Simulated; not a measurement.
Two states of TiFe₂H₄

```
CELL_PARAMETERS angstrom
4.77299 0.00323 0.00194
-0.58125 4.68886 0.03692
0.00117 0.02260 2.85323
ATOMIC_POSITIONS crystal
H 0.01476 0.99959 0.99376
Ti 0.28333 0.22485 0.48558
H 0.50531 0.01774 0.98090
H 0.01125 0.49051 0.51772
H 0.50528 0.49122 0.99005
Fe 0.19064 0.74062 0.00420
Fe 0.79526 0.25897 0.00607
```

The numbers come from plane-wave PAW DFT: r2SCAN, with U_eff = 3.6 eV on Fe d, U_eff = 6.67 eV on Ti d (all-electron-ortho-atomic projectors), 500 eV, 4×4×6 (shifted by 0, 0, 0.5 steps) k points, fermi-dirac occupations (width 0.1 eV). Nothing was relaxed. The cell carries a charge of -1 e on a uniform background.

State A: no moments (no spin polarisation). State B: Ti2 down, Fe6 up, Fe7 up (collinear spin).

Q: Which state is lower, and how do they differ?

A: State B is lower by 666.6 meV an atom at zero smearing; in free energy at this smearing B lies -664.0 meV an atom from A.

| state | free energy (meV/atom) | largest moment in a small sphere (μB) | net moment (μB/cell) | gap on mesh (eV) | pressure (GPa) | largest force (eV/Å) |
| --- | --- | --- | --- | --- | --- | --- |
| A | 664.0 | 0.00 | 0.00 | metal | n/a | 2.80 |
| B | 0.0 | 2.19 | 2.99 | 0.53 | n/a | 2.37 |

Origin: a cell with a point defect, so it need not be a known compound. Caveats: an odd or shifted mesh can miss the band edges, so this level's true gap may be smaller; atoms or cell far from equilibrium; charged cell with a uniform background; gaps of Fe, Co and Ni magnets come out low on these datasets; the k mesh is coarse if the cell is a metal.

Timing: of two timed runs behind this (inputs of 7 atoms), the shorter needed 47 s of wall time and the longer 2.7 min, on one thread (processor not recorded). The program was a development build.
